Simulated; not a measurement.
The calculation used DFT PBE, scalar-relativistic, plane waves, PAW. All cells share a 420 eV cutoff and Γ-centred k meshes spaced at most about 0.3 Å⁻¹ (about 0.25 or finer for metals, 2π included). No spin polarisation in the final relaxations.

Each of these unrelaxed guesses is relaxed in cell and atoms within its symmetry. A guess keeps its type if space group and coordination stay and the shape of the cell changes little (axis ratios within about 15 %, angles within 6°); the volume may change.

1. BeCd3S2

```
Be Cd S
1.0
     6.41840    0.00000    0.00000
    -3.20920    5.55850    0.00000
     0.00000    0.00000    3.36754
Be Cd S
1 3 2
Cartesian
  0.0000 0.0000 1.6838
  -1.6046 2.7792 0.0000
  1.6046 2.7792 0.0000
  3.2092 0.0000 0.0000
  3.2092 1.8528 1.6838
  0.0000 3.7057 1.6838
```

2. BeCd3S2

```
Be Cd S
1.0
    -2.73098    2.73098    4.72567
     2.73098   -2.73098    4.72567
     2.73098    2.73098   -4.72567
Be Cd S
1 3 2
Direct
  0.00000 0.00000 0.00000
  0.50000 0.50000 0.00000
  0.50000 0.00000 0.50000
  0.00000 0.50000 0.50000
  0.75000 0.25000 0.50000
  0.25000 0.75000 0.50000
```

3. Sn3PN

```
Sn P N
1.0
    -2.21092    2.21092    5.47636
     2.21092   -2.21092    5.47636
     2.21092    2.21092   -5.47636
Sn P N
3 1 1
Direct
  0.61952 0.61952 0.00000
  0.38048 0.38048 0.00000
  0.75000 0.25000 0.50000
  0.25000 0.75000 0.50000
  0.00000 0.00000 0.00000
```

4. BeCd3S2

```
Be Cd S
1.0
     4.65849    0.00000    0.00000
     0.00000    4.65849    0.00000
     0.00000    0.00000    6.63404
Be Cd S
1 3 2
Direct
  0.00000 0.00000 0.50000
  0.50000 0.50000 0.00000
  0.00000 0.00000 0.00000
  0.50000 0.50000 0.50000
  0.00000 0.50000 0.26791
  0.50000 0.00000 0.73209
```

Question: Which guesses survive the relaxation?

Answer: Guesses 1 and 2 keep their type.

```csv
guess,kept,start group,end group,V start (Å³/atom),V end,"b/a and c/a, end over start",nearest neighbours start,nearest neighbours end
1,yes,P6/mmm,P6/mmm,20.0,25.2,"1.00, 1.05","Be 20, Cd 4, S 6","Be 20, Cd 4, S 6"
2,yes,I4/mmm,I4/mmm,23.5,26.7,"1.00, 0.97","Be 4, Cd 2/4, S 2","Be 4, Cd 2/4, S 2"
3,no,I-4m2,I-4m2,21.4,22.4,"1.00, 1.95","N 16, P 4, Sn 4/5","N 8, P 4, Sn 4/5"
4,no,P-4m2,P-4m2,24.0,26.6,"1.00, 1.61","Be 4, Cd 4/10, S 8","Be 4, Cd 4, S 4"
```

Neighbours count within 15 % of an atom's shortest distance; end groups are read at 0.02 Å (0.05 Å in metals).

No dispersion correction is applied, so the spacing and binding between layers, chains or molecules are poorly described (BeCd3S2 P-4m2). Cells relaxed within their symmetry can be saddle points.

In counts of neighbours, a slash parts the counts of unlike sites.

Run times: 4 of the runs behind this (PBE cell relaxation; inputs of 5 to 6 atoms) took 51 s to 10 min of wall time each, on one thread of Arm Neoverse V1. Launch command: `dft run input.yaml --threads 1 --pin off --max-ram 2560MiB --backend cpu --events-out ev --progress --plain --runs-dir out`. The hosts were shared with other jobs. The program was a development build.
